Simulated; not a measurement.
# WSe2: the cell at several levels of theory

Aim: relax a WSe2 bilayer, stacking AB' with PBE-D3(BJ), r2SCAN+rVV10 and PBE-D4 and see how far the functionals disagree on the cell. This is a trial cell built on a prototype, not taken from a measured structure, and it needn't be the compound's ground state.

Program: an electronic-structure code. PAW datasets, plane waves, zero pressure. No spin polarisation. The prototype was imposed, so other structures may be more stable.

## Step 1: The cell

In-plane lattice: a = 3.809 Å, b = 3.809 Å, γ = 120.0°; thickness between the outer nuclei 10.51 Å. Near W stand 6 Se at 2.88 Å; near Se stand 3 W at 2.88 Å and 1 Se at 3.07 Å; near Se stand 3 W at 2.88 Å.

As a file:

```
W Se
1.0
     3.80886    0.00000    0.00000
    -1.90443    3.29857    0.00000
     0.00000    0.00000   28.00000
W Se
2 4
Direct
  0.33333 0.66667 0.37877
  0.00000 0.00000 0.62123
  0.66667 0.33333 0.44518
  0.66667 0.33333 0.31236
  0.66667 0.33333 0.68764
  0.66667 0.33333 0.55482
```
The sheet repeats along a and b alone.

## Step 2: Relaxing with PBE-D3(BJ)

input.yaml

```yaml
crystal:
  lattice:
    - [3.80886081, 0.0, 0.0]
    - [-1.904430405, 3.2985702209, 0.0]
    - [0.0, 0.0, 28.0]
  atoms:
    - { symbol: W, position: [0.3333333333, 0.6666666667, 0.3787698621] }
    - { symbol: Se, position: [0.6666666667, 0.3333333333, 0.4451785714] }
    - { symbol: Se, position: [0.6666666667, 0.3333333333, 0.3123611529] }
    - { symbol: W, position: [0.0, 0.0, 0.6212301379] }
    - { symbol: Se, position: [0.6666666667, 0.3333333333, 0.6876388471] }
    - { symbol: Se, position: [0.6666666667, 0.3333333333, 0.5548214286] }
  periodic: [true, true, false]
kpoints:
  mp_grid: { grid: [12, 12, 1] }
hamiltonian:
  xc: pbe
  dispersion: d3bj
scf:
  occupations: { method: fermi_dirac, width: 0.02 }
relax:
  f_tol: 0.005
  cell: {}
output:
  write_density: true
  write_potential: true
  elf: true
  volumetric_format: npy
```

Log, shortened:

```text
Warning: crystal.periodic: the lattice vector that does not repeat stood 0.000° off the slab's normal, 28.000 Å along it as the deck builds it. The run solves the slab on a vector along the normal, 44.816 Å long, with every atom where it was (on the deck's vector they left 17.49 Å outside [...]
Pseudopotentials: kind: paw
Pseudopotential: W, paw, valence charge 14, recommended cutoff 420 eV (normal), W.paw
Pseudopotential: Se, paw, valence charge 16, recommended cutoff 420 eV (normal), Se.paw
Functional definition: PBE
[...]
Crystal: 6 atoms, lattice volume = 563.053 Å³
Basis set: ecut = 420 eV, 10973 PW (Γ), exchange–correlation on 54×54×600 points (8 copies of the dense FFT grid, shifted against one another)
Bands: 56, of which v1, the nominal top of the filled ones, is band 46 counted from 1 (45 counted from 0)
Symmetry: 12 space group operations
Space group: P-3m1 (ITA 164), of the structure as read, at distance tolerance 8.3e-5 Å
k-points: 19 of 144
[...]
SCF iter   1: F=—  HF=-42645.875827 eV  |F-HF|=—  |Δ(HF+E_count)|=         —  Δρ=3.27e-3  dr2=1.85e-1  ethr=1.77e-3  ⟨swp⟩=14.0  Hψ=5343  notcnv=0
[...]
relax step   1: F+E_penalty+E_count = -42645.86360395 eV  Δ(F+E_penalty+E_count) = +0.000e0 eV  max|allowed force component| = 3.553e0 eV/Å  Δτ_max = 0.0000 Å  P = -31.352 N/m  Ω = 563.053 Å³  fix = [c, alpha, beta]  reactions: c +0.000 N/m  (9 SCF iters, dr2 threshold 1.00e-7 eV, accepted)
[...]
WARN: dispersion: an atom stands within reach of a switch of its C6 between two reference coordination numbers of its element: through that C6 alone, e_disp changes by 0.025 eV or more while the distances to its neighbours run over a stretch of 0.05 Å that contains this geometry (sites [...]
SCF converged after 8 iterations
Free energy (F): -42651.547207 eV
[...]
E sigma→0 (E₀):  -42651.547207 eV
Fermi energy:    -4.322804 eV
[...]
--- Forces (eV/Å), atoms counted from 1 ---
  atom   1  W      0.00000000     0.00000000     0.00021374
  atom   2  Se     0.00000000    -0.00000000     0.00104637
  atom   3  Se    -0.00000000    -0.00000000    -0.00092312
  atom   4  W      0.00000000    -0.00000000    -0.00021374
  atom   5  Se    -0.00000000     0.00000000     0.00092312
  atom   6  Se    -0.00000000     0.00000000    -0.00104637
[...]
--- 2D stress c σ (N/m, compression-positive) ---
        0.001866      -0.000000       0.000000
        0.000000       0.001866      -0.000000
        0.000000      -0.000000       0.000000
  P = ½ c Tr σ = 0.0019 N/m
--- Band table (eV; the first three rows and the last of 19) ---
[...]
  ° read free of the cell's end (the report's vacuum.weakly_bound_levels)
--- Relaxed structure (7 steps of the walk, 7 accepted, 1 SCFs on fresh bases) ---
  F+E_penalty+E_count = -42651.54720730 eV   max|allowed force component| = 1.046e-3 eV/Å   (the final SCF, on the basis selected at the relaxed cell)
  cell:  # Å, volume = 418.1332 Å³
    - [3.2822952877696685, 0.0, -2.7303672831257396e-128]
    - [-1.6411476438848343, 2.842551101930488, 9.909671103126236e-128]
    - [-3.212585599462378e-127, 1.1608845253852433e-126, 44.8155508752]
  atoms:
    - { symbol: W, position: [0.33333333333333337, 0.6666666666666667, 0.23446938481071392] }
    - { symbol: Se, position: [0.6666666666666667, 0.33333333333333337, 0.27205866347158036] }
    - { symbol: Se, position: [0.6666666666666667, 0.33333333333333337, 0.19686154790792498] }
    - { symbol: W, position: [-4.1119371297970696e-18, 1.8503717076008887e-17, 0.39031374187611273] }
    - { symbol: Se, position: [0.6666666666666667, 0.33333333333333337, 0.4279215787789016] }
    - { symbol: Se, position: [0.6666666666666667, 0.33333333333333337, 0.3527244632152462] }
```

Wall time 54 s (1 × NVIDIA H100 80GB HBM3 with 2 threads of AMD EPYC 7R13 (Zen 3), shared host); peak host memory 1.3 GiB.

The path of the relaxation:

```
step  energy change (meV/atom)  largest force (eV/Å)  area (Å²/atom)
   1                       0.0                3.5526           2.094
   2                    -515.1                1.6630           1.999
   3                    -790.8                0.7075           1.804
   4                    -933.7                0.2780           1.620
   5                    -947.2                0.0762           1.545
   6                    -947.9                0.0138           1.555
   7                    -947.9                0.0003           1.555
   8                    -947.3                0.0010           1.555
```

The table lists every geometry solved, with passes on a fresh basis, whose energies don't compare exactly with the rows above.

```
                       before   after    change
                a (Å)   3.809   3.282  -13.82 %
       area (Å²/atom)   2.094   1.555  -25.74 %
shortest distance (Å)   2.880   2.536  -11.95 %
        thickness (Å)  10.508  10.355  -0.153 Å
```

Density in a lattice plane of the grid's cell (edges 3.28 and 44.82 Å, at 0.333 of the third edge), which holds Se.

Ten even steps from ' ' (0.00 e/Å³) to '@' (32.96 e/Å³):
```
            
            
            
            
            
            
            
            
            
            
            
            
      ..@@..
            
            
      ..@@..
            
            
            
            
```
Columns run along the first of these edges and rows up along the second, over one cell in 6 and 20 even steps from the bottom left corner. Atoms in the plane (fractional): Se at (0.67, 0.27), Se at (0.67, 0.20), Se at (0.67, 0.43), Se at (0.67, 0.35).

ELF in the same plane.

Ten even steps from '0' (0.00) to '9' (0.89):
```
000000
000000
000000
000000
000000
000000
000000
000000
000000
000000
505999
222444
717727
303787
313666
727616
000353
000000
000000
000000
```
Columns run along the first of these edges and rows up along the second, over one cell in 6 and 20 even steps from the bottom left corner. Atoms in the plane (fractional): Se at (0.67, 0.27), Se at (0.67, 0.20), Se at (0.67, 0.43), Se at (0.67, 0.35).

Both are smooth fields of the valence electrons: close to the nuclei they are not physical.

The highest ELF values outside the cores: 0.90 beside Se, off the lines to its neighbours, 0.9 Å from Se; 0.80 on the Se–W line, 0.9 Å from Se; 0.51 between the atoms, 1.9 Å from W.

## Step 3: Relaxing with r2SCAN+rVV10

The cell of step 2 is the starting point.

input.yaml

```yaml
crystal:
  lattice:
    - [3.2822952878, 0.0, 0.0]
    - [-1.6411476439, 2.8425511019, 0.0]
    - [0.0, 0.0, 44.8155508752]
  atoms:
    - { symbol: W, position: [0.3333333333, 0.6666666667, 0.2344693848] }
    - { symbol: Se, position: [0.6666666667, 0.3333333333, 0.2720586635] }
    - { symbol: Se, position: [0.6666666667, 0.3333333333, 0.1968615479] }
    - { symbol: W, position: [0.0, 0.0, 0.3903137419] }
    - { symbol: Se, position: [0.6666666667, 0.3333333333, 0.4279215788] }
    - { symbol: Se, position: [0.6666666667, 0.3333333333, 0.3527244632] }
  periodic: [true, true, false]
kpoints:
  mp_grid: { grid: [12, 12, 1] }
hamiltonian:
  xc: r2scan
  dispersion: rvv10
scf:
  occupations: { method: fermi_dirac, width: 0.02 }
relax:
  f_tol: 0.005
  cell: {}
```

Log, shortened:

```text
[...]
Pseudopotentials: kind: paw
Pseudopotential: W, paw, valence charge 14, recommended cutoff 500 eV (meta_gga), W.paw
Pseudopotential: Se, paw, valence charge 16, recommended cutoff 500 eV (meta_gga), Se.paw
Functional definition: r2SCAN+rVV10
[...]
Crystal: 6 atoms, lattice volume = 418.133 Å³
Basis set: ecut = 500 eV, 10453 PW (Γ), exchange–correlation on 108×108×1500 points (64 copies of the dense FFT grid, shifted against one another)
Bands: 56, of which v1, the nominal top of the filled ones, is band 46 counted from 1 (45 counted from 0)
Symmetry: 12 space group operations
Space group: P-3m1 (ITA 164), of the structure as read, at distance tolerance 7.5e-5 Å
k-points: 19 of 144
[...]
rVV10 density: all electrons in the spheres
[...]
--- Relaxed structure (5 steps of the walk, 4 accepted, 1 SCFs on fresh bases) ---
  F+E_penalty+E_count = -42699.69998869 eV   max|allowed force component| = 1.093e-3 eV/Å   (the final SCF, on the basis selected at the relaxed cell)
  cell:  # Å, volume = 422.1802 Å³
    - [3.2981412513115953, 0.0, -4.0578742740982923e-81]
    - [-1.6490706256557977, 2.856274108905238, 1.676563940880733e-81]
    - [-5.540509156923661e-80, -5.555502199847609e-81, 44.8155508752]
  atoms:
    - { symbol: W, position: [0.3333333333333333, 0.6666666666666666, 0.23239361720329657] }
    - { symbol: Se, position: [0.6666666666666666, 0.3333333333333333, 0.2695673216225127] }
    - { symbol: Se, position: [0.6666666666666666, 0.3333333333333333, 0.19524084853410711] }
    - { symbol: W, position: [-7.139744000762137e-18, 1.9714839824394905e-17, 0.3923895094967034] }
    - { symbol: Se, position: [0.6666666666666666, 0.3333333333333333, 0.4295422781658929] }
    - { symbol: Se, position: [0.6666666666666666, 0.3333333333333333, 0.3552158050774874] }
```

Run time: 55 s. Hardware: 1 × NVIDIA H100 80GB HBM3 with 2 threads of AMD EPYC 7R13 (Zen 3), shared host; peak host memory 1.5 GiB.

The steps:

```
step  energy change (meV/atom)  largest force (eV/Å)  area (Å²/atom)
   1                       0.0                0.3084           1.555
  2*                       5.4                0.5912           1.599
   3                      -3.3                0.0141           1.569
   4                      -3.3                0.0046           1.570
   5                      -3.3                0.0011           1.570
   6                      -3.4                0.0011           1.570
```

A star marks a trial step that the optimiser took back.

The table lists every geometry solved, with passes on a fresh basis, whose energies don't compare exactly with the rows above.

|  | before | after | change |
| --- | --- | --- | --- |
| a (Å) | 3.282 | 3.298 | +0.48 % |
| area (Å²/atom) | 1.555 | 1.570 | +0.97 % |
| shortest distance (Å) | 2.536 | 2.529 | -0.24 % |
| thickness (Å) | 10.355 | 10.500 | +0.145 Å |

## Step 4: Relaxing with PBE-D4

Edit input.yaml of step 3 so:

```diff
@@ -16,4 +16,4 @@
 hamiltonian:
-  xc: r2scan
-  dispersion: rvv10
+  xc: pbe
+  dispersion: d4
 scf:
```

Log, shortened:

```text
[...]
Pseudopotentials: kind: paw
Pseudopotential: W, paw, valence charge 14, recommended cutoff 420 eV (normal), W.paw
Pseudopotential: Se, paw, valence charge 16, recommended cutoff 420 eV (normal), Se.paw
Functional definition: PBE
[...]
Crystal: 6 atoms, lattice volume = 418.133 Å³
Basis set: ecut = 420 eV, 8321 PW (Γ), exchange–correlation on 48×48×600 points (8 copies of the dense FFT grid, shifted against one another)
Bands: 56, of which v1, the nominal top of the filled ones, is band 46 counted from 1 (45 counted from 0)
Symmetry: 12 space group operations
Space group: P-3m1 (ITA 164), of the structure as read, at distance tolerance 7.5e-5 Å
k-points: 19 of 144
[...]
SCF iter   1: F=—  HF=-42651.738977 eV  |F-HF|=—  |Δ(HF+E_count)|=         —  Δρ=2.61e-3  dr2=6.78e-2  ethr=1.77e-3  ⟨swp⟩=16.1  Hψ=6074  notcnv=0
[...]
--- Relaxed structure (3 steps of the walk, 2 accepted, 1 SCFs on fresh bases) ---
  F+E_penalty+E_count = -42651.74801231 eV   max|allowed force component| = 3.713e-3 eV/Å   (the final SCF, on the basis selected at the relaxed cell)
  cell:  # Å, volume = 417.3129 Å³
    - [3.279073859379457, 0.0, 3.5745435493266965e-82]
    - [-1.6395369296897284, 2.8397612631080915, -3.0784919184159255e-82]
    - [4.880582770462454e-81, -2.035732691108704e-81, 44.8155508752]
  atoms:
    - { symbol: W, position: [0.33333333333333337, 0.6666666666666667, 0.2342779345393519] }
    - { symbol: Se, position: [0.6666666666666667, 0.33333333333333337, 0.2718948551780868] }
    - { symbol: Se, position: [0.6666666666666667, 0.33333333333333337, 0.1966548271248521] }
    - { symbol: W, position: [-4.3911949887014175e-18, 1.8615420219570626e-17, 0.3905051921606481] }
    - { symbol: Se, position: [0.6666666666666667, 0.33333333333333337, 0.4281282995751479] }
    - { symbol: Se, position: [0.6666666666666667, 0.33333333333333337, 0.35288827152191327] }
```

It took 24 s on 1 × NVIDIA H100 80GB HBM3 with 2 threads of AMD EPYC 7R13 (Zen 3), shared host; peak host memory 1.2 GiB.

Step by step:

```
step  energy change (meV/atom)  largest force (eV/Å)  area (Å²/atom)
   1                       0.0                0.0099           1.555
  2*                       0.0                0.0149           1.551
   3                       0.0                0.0037           1.552
   4                       0.0                0.0037           1.552
```

A star marks a trial step that the optimiser took back.

The table lists every geometry solved, with passes on a fresh basis, whose energies don't compare exactly with the rows above.

|  | before | after | change |
| --- | --- | --- | --- |
| a (Å) | 3.282 | 3.279 | -0.10 % |
| area (Å²/atom) | 1.555 | 1.552 | -0.20 % |
| shortest distance (Å) | 2.536 | 2.535 | -0.02 % |
| thickness (Å) | 10.355 | 10.374 | +0.019 Å |

## Step 5: All levels compared

| level | a (Å) | area (Å²/atom) | SCF geometries |
| --- | --- | --- | --- |
| PBE-D3(BJ) | 3.282 | 1.555 | 8 |
| r2SCAN+rVV10 | 3.298 | 1.570 | 6 |
| PBE-D4 | 3.279 | 1.552 | 4 |

**Reading.** From the start to the first minimum the area moved by -25.7 %. The area runs from PBE-D4 (least) to r2SCAN+rVV10 (most), a spread of 1.2 %, or 0.6 % in length if all axes shared it alike.
